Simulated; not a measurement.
## Density of states of Ni

```xyz
1
Lattice="0.0000 1.7596 1.7596 1.7596 0.0000 1.7596 1.7596 1.7596 0.0000" Properties=species:S:1:pos:R:3 pbc="T T T"
Ni    0.0000    0.0000    0.0000
```

The cell was built from the fcc type and relaxed in the same program, and has space group Fm-3m; it needn't be a known or the stable phase.

These are results of an electronic-structure code, DFT, PBE, all-electron LAPW, scalar-relativistic, not measurements.

Sampling and basis: a Γ-centred 18×18×18 k mesh, Fermi–Dirac smearing of 0.08 eV, basis error target 1 meV/atom, spin-polarised from start moments Ni 1.5 μB, ending with a cell moment of 0.62 μB.

States per eV and cell, averaged over 0.6 eV, from -9.4 to 6.6 eV, with energies (bin centres) from the Fermi level; empty bins are left out. The partial columns, the largest 2 alone, are projections on Löwdin-orthogonalised atomic shells (those that the program's projection atoms carry: the occupied ones and, for some elements, an empty d or f shell; other empty shells have no column), summed over atoms of an element and both spins. Weights on diffuse s and p shells depend on that basis and aren't pure angular character.

```tsv
E (eV)	spin-up	spin-down	Ni 3d	Ni 4s
-9.2	0.00	0.00	0.00	0.01
-8.6	0.02	0.02	0.00	0.05
-8.0	0.04	0.04	0.00	0.07
-7.4	0.05	0.05	0.00	0.09
-6.8	0.06	0.06	0.01	0.12
-6.2	0.08	0.08	0.02	0.14
-5.6	0.12	0.10	0.04	0.17
-5.0	0.24	0.15	0.16	0.22
-4.4	0.58	0.36	0.66	0.27
-3.8	0.91	0.53	1.25	0.15
-3.2	0.91	0.82	1.63	0.05
-2.6	1.36	0.85	2.07	0.06
-2.0	1.25	1.29	2.38	0.07
-1.4	1.30	1.25	2.45	0.05
-0.8	1.73	1.21	2.88	0.04
-0.2	0.21	1.24	1.39	0.05
0.4	0.16	0.83	0.88	0.08
1.0	0.15	0.18	0.19	0.09
1.6	0.14	0.16	0.13	0.10
2.2	0.13	0.15	0.10	0.10
2.8	0.12	0.14	0.07	0.08
3.4	0.11	0.12	0.05	0.07
4.0	0.10	0.11	0.03	0.05
4.6	0.08	0.09	0.02	0.04
5.2	0.06	0.07	0.02	0.02
5.8	0.09	0.05	0.02	0.05
6.4	0.14	0.13	0.03	0.14
```

Task: Which of the resolved shells contributes most within 0.3 eV of the Fermi level?

Result: Ni 3d, with 95 % of all states there; Ni 4s follows with 4 %.

Task: Where is the centre of the filled Ni 3d states between -14 eV and the top of the filled states?

Result: -2.02 eV from the Fermi level.

Timing: the run behind this took 37 s on one thread (processor not recorded). The program was a development build.
